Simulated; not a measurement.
Structures of Sn3W: which is lowest?

Plane-wave DFT with scalar-relativistic PAW potentials, cutoff 420 eV, Γ-centred meshes chosen by cell and gap, Gaussian smearing with energies taken to zero width. Every cell was relaxed (cell and atoms) in a run of its own, within the symmetry of its start. Functional: PBE.

Relaxed structures (starts from databases or built by putting these elements on another compound's sites):
A. Pm-3n, 8 atoms in the computed cell, a = 5.573 Å; sites (symmetry × multiplicity) Sn -4m.2 × 6, W m-3. × 2; start: built
B. Pm-3m, 4 atoms in the computed cell, a = 4.468 Å; sites (symmetry × multiplicity) Sn 4/mm.m × 3, W m-3m × 1; start: built
C. I4/mmm, 4 atoms in the computed cell, a = 4.460 Å, c = 8.881 Å; sites (symmetry × multiplicity) Sn -4m2 × 4 + 4/mmm × 2, W 4/mmm × 2; start: built
D. P6/mmm, 4 atoms in the computed cell, a = 5.056 Å, c = 5.302 Å; sites (symmetry × multiplicity) Sn -6m2 × 2 + 6/mmm × 1, W 6/mmm × 1; start: built

Problem. Rank them by energy. Could pressure change the order?

Solution.
```tsv
structure	group	E − E(lowest) (meV/atom)	V (Å³/atom)	gap on mesh (eV)
D	P6/mmm	0.0	29.35	0.00
A	Pm-3n	56	21.64	0.00
C	I4/mmm	241	22.08	0.00
B	Pm-3m	306	22.30	0.00
```

D is lowest, 56 meV/atom under A. A is denser by 7.71 Å³/atom, so pressure favours it: ΔE/ΔV, with ΔE in eV and 1 eV/Å³ = 160.2 GPa, gives about 1.2 GPa for equal enthalpy if both cells were rigid, a rough figure since the two compress differently. Other structures may lie lower than all of these, and vibrations aren't counted.

Spin-orbit coupling is left out, which matters for the bands of heavy elements.

Time and hardware: 4 timed runs behind this (PBE cell relaxation; inputs of 4 to 8 atoms) took 49 s to 4.7 min of wall time each, on one thread of various Arm Neoverse and Intel Xeon processors. Launch command: `dft run input.yaml --threads 1 --pin off --max-ram 2560MiB --backend cpu --events-out ev --progress --plain --runs-dir out`. The hosts were shared, so the times are rough. The program was a development build.
